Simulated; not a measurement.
The calculation used DFT PBE, scalar-relativistic, plane waves, PAW. Settings: cutoff 420 eV, Γ-centred meshes spaced at most about 0.3 Å⁻¹ (2π included), Gaussian smearing. No spin polarisation.

All energies are static (0 K, no zero-point motion).

Question: Order these relaxed structures of Mg2ZnS3 by energy, lowest first, with the energy over the lowest of them.
A. Space group Cm (No. 8), monoclinic, a = 6.884 Å, b = 3.665 Å, c = 9.476 Å, β = 98.9°. Mg on its first site is surrounded by 3 S at 2.47–2.53 Å and 2 S at 2.70 Å; Mg on its second site is surrounded by 3 S at 2.45–2.47 Å and 2 S at 2.70 Å; around Zn lie 1 S at 2.25 Å and 3 S at 2.40–2.45 Å; around S on its first site lie 3 Zn at 2.40–2.45 Å and 2 Mg at 2.70 Å; 2 more sites not described.
B. Space group P31m (No. 157), trigonal, a = 6.895 Å, c = 6.449 Å. Mg on a site of symmetry m has 4 S at 2.44–2.48 Å; Mg on a site of symmetry 3m has 4 S at 2.46–2.49 Å; Zn has 4 S at 2.36–2.39 Å; around S on a site of symmetry m lie 2 Zn at 2.39 Å and 2 Mg at 2.48–2.49 Å; 2 more sites not described.
C. Space group P-3m1 (No. 164), trigonal, a = 3.673 Å, c = 8.977 Å. Mg has 6 S at 2.61 Å; around Zn lie 6 S at 2.57 Å; S on a site of symmetry 3m has 3 Zn at 2.57 Å and 3 Mg at 2.61 Å; S on a site of symmetry -3m is surrounded by 6 Mg at 2.61 Å.

Answer: B (0 meV/atom), A (67 meV/atom), C (102 meV/atom). Counting S atoms around Mg and Zn (those within 1.25 times the shortest such distance or 1.15 times the sum of covalent radii, 1.27 where that leaves under three; a plus sign parts nearer from farther groups; a slash parts the counts of unlike sites): B has Mg 4, Zn 4; A has Mg 3+2/5, Zn 4; C has Mg 6, Zn 6. Origin: A, invented, then shaken at random and relaxed again; B and C, invented. Shaken at random and relaxed again, B came back.

Cells without such a test can be saddle points. Some types were kept out of the candidates beforehand, so the set may lack a known form.
